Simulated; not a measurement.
## HgF2 (fluorite): gap against strain (uniaxial along x, other directions held)

HgF2 built on the fluorite prototype, relaxed with r2SCAN, then strained (uniaxial along x, other directions held; changes of length per length, axes as in the cell below) with the atoms relaxed again within the symmetry that is left. The symmetry is Fm-3m (No. 225, cubic); a = 5.547 Å in the conventional setting, 14.22 Å³ an atom. Hg has 8 F at 2.40 Å; F has 4 Hg at 2.40 Å. The values are computed, spin-unpolarised, and not measurements.

```yaml
crystal:
  lattice:
    - [0.00000, 2.77334, 2.77334]
    - [2.77334, 0.00000, 2.77334]
    - [2.77334, 2.77334, 0.00000]
  atoms:
    - { symbol: Hg, position: [0.00000, 0.00000, 0.00000] }
    - { symbol: F, position: [0.25000, 0.25000, 0.25000] }
    - { symbol: F, position: [0.75000, 0.75000, 0.75000] }
```

Gaps are the least over each mesh (HSE06 6×6×6 when unstrained) and the special points, which keep their unstrained names.

```csv
strain (%),"gap, HSE06 (eV)","edges, HSE06"
-2.07,2.880,Γ
0.0,2.898,Γ
+3.0,2.834,Γ
```

Q: Estimate the row for a strain of -0.38 %.

A:
```csv
strain (%),"gap, HSE06 (eV)","edges, HSE06"
-0.38,2.895,Γ
```

Between zero and the nearest strains the slope of the HSE06 gap against strain is +0.008 eV per percent for negative and -0.021 for positive strain; it falls either way, as happens when edge states split or other valleys take over.

Spin-orbit coupling is left out; in compounds of Pb, Bi, Tl or Hg it can lower a gap by up to about 1 eV, split its edges or invert the bands.

The meshes of the hybrids are coarse, so their gaps aren't converged to the digits shown.

Cost: 4 timed runs behind this (HSE06 single point; inputs of 3 atoms) needed 33 s to 1.9 min of wall time each, on 2 to 4 threads of Arm Neoverse N1 (where recorded). Launch command of the longest: `dft run input.yaml --threads 2 --pin off --max-ram 2211MiB --backend cpu --events-out ev --progress --plain --runs-dir out`. Some hosts were shared, and the program was a development build.
